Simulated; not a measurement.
La3InN in the antiperovskite structure

Computed with an electronic-structure code (plane waves, PAW, 420 eV cutoff): PBE, scalar-relativistic, no spin polarisation, 6×6×6 k-mesh, Gaussian smearing of 0.05 eV; PAW files: the program's generated set soft_2.

```
La In N
1.0
     5.14197    0.00000    0.00000
     0.00000    5.14197    0.00000
     0.00000    0.00000    5.14197
La In N
3 1 1
Direct
  0.00000 0.50000 0.50000
  0.50000 0.00000 0.50000
  0.50000 0.50000 0.00000
  0.00000 0.00000 0.00000
  0.50000 0.50000 0.50000
```

The start was a prototype's sites filled with these elements; the Crystallography Open Database holds the compound in this structure.

The run above is the reference. The same cell was run again with other input settings; several of them aren't fit for production, so the rows show the settings' effect and aren't properties of the material.

```tsv
keys changed	outcome	ΔE (meV/atom)	P (GPa)	gap on the mesh (eV)	cell moment (μB)	largest force component (eV/Å)	SCF iterations	rough core-seconds	new warnings
none (reference)	converged	0.0	0.0	metal	–	0.000	–	–	–
kpoints.mp_grid.grid: [6, 6, 6] → [3, 3, 3]	converged	-1.3	0.2	metal	–	0.000	7	3	–
hamiltonian.dispersion: "d4"; scf.convergence.dr2_threshold: 1e-06; basis.xc_grid: 1	converged	–	-1.9	metal	–	0.000	7	8	force scf threshold loose; stress scf threshold loose
hamiltonian.dispersion: "d3bjatm"; accuracy: "high"	converged	–	-1.9	metal	–	0.000	9	9	–
kpoints.mp_grid.grid: [6, 6, 6] → [9, 9, 9]	converged	-2.4	0.0	metal	–	0.000	7	10	–
hamiltonian.xc: "pbe" → "rpbe"	converged	–	1.8	metal	–	0.000	7	7	–
```

ΔE is the energy with the smearing extrapolated to zero. It is left out where the change alters the Hamiltonian or the spin treatment. The varied runs start from atomic densities (corrected by the program's trained start where that serves), with the default search for lower states unless a row changes it.

Q: What happens with these changes: scf.occupations.method: "gaussian" → "methfessel_paxton"; scf.occupations.width: 0.05 → 0.025?

A: outcome converged, ΔE (meV/atom) 0.2, P (GPa) 0.0, gap on the mesh (eV) metal, largest force component (eV/Å) 0.000, SCF iterations 7, rough core-seconds 7.

The pair part of a dispersion correction pulls inward (a three-body part mostly pushes out), and in metals and ionic crystals with large ions it often overbinds.

3 further runs (cut off, refused for memory, with changed atoms or starts, or in doubt) are left out.

Of the reference: No spin–orbit coupling, a notable omission for heavy elements. The cell is a metal with an odd number of electrons, and spin polarisation wasn't tried.

Hardware for the timed runs behind this: 4 threads of Intel Xeon Platinum 8259CL (Skylake/Cascade Lake). The hosts were shared with other jobs. The program was a development build.
